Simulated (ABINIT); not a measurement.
The system is TePt.

```xyz
2
Lattice="3.9549 0.0000 0.0000 -1.9774 3.4250 0.0000 0.0000 0.0000 3.8598" Properties=species:S:1:pos:R:3 pbc="T T T"
Pt    0.0000    0.0000    0.0000
Te    1.9774    1.1417    1.9299
```

Measurements of this composition are mostly on another form, of space group No. 166.

- Program: ABINIT 10.8.3 (patched build)
- Task: relaxation of cell and atoms
- Functional: WC
- Potentials or basis: JTH PAW PBE v2.0
- Cutoff: 517 eV
- k mesh: 8 × 8 × 7
- Occupations: fermi-dirac, width 0.05 eV
- Spin: no spin polarisation

At the start: pressure -14.6 GPa; volume 26.14 Å³/atom.

Question: How do energy, volume and symmetry change on relaxing?

Answer: Over 10 steps the energy falls by 247.1 meV/atom and the volume is 21.99 Å³/atom (-15.9 %); space group P-6m2 (No. 187, to 0.05 Å).

Step by step:
| step | energy change (eV) | largest force (eV/Å) | pressure (GPa) | volume (Å³) |
| --- | --- | --- | --- | --- |
| 1 | 0.0000 | 0.0000 | -14.56 | 52.28 |
| 2 | -0.1993 | 0.0000 | -12.29 | 49.99 |
| 3 | -0.4168 | 0.0000 | 9.50 | 41.08 |
| 4 | -0.4860 | 0.0000 | -1.84 | 44.38 |
| 5 | -0.4909 | 0.0000 | -0.13 | 43.79 |
| 6 | -0.4917 | 0.0000 | 0.22 | 43.70 |
| 7 | -0.4931 | 0.0000 | 0.58 | 43.66 |
| 8 | -0.4941 | 0.0000 | 0.37 | 43.82 |
| 9 | -0.4943 | 0.0000 | 0.04 | 43.96 |
| 10 | -0.4943 | 0.0000 | 0.00 | 43.98 |

Final structure:
```
CELL_PARAMETERS angstrom
3.81678 0.00000 0.00000
-1.90839 3.30543 0.00000
0.00000 0.00000 3.48568
ATOMIC_POSITIONS crystal
Pt 0.00000 0.00000 0.00000
Te 0.66667 0.33333 0.50000
```

Caveat: the volume moved by over 15 %; the PAW data sets were made with another functional, which shifts forces and pressure a little.

Cost: the WC cell relaxation behind this (2 atoms in its input) took 4.4 min on one thread of Arm Neoverse V2. Command: `abinit run.abi > log 2>&1`. The host was shared with other jobs, which can slow a run.
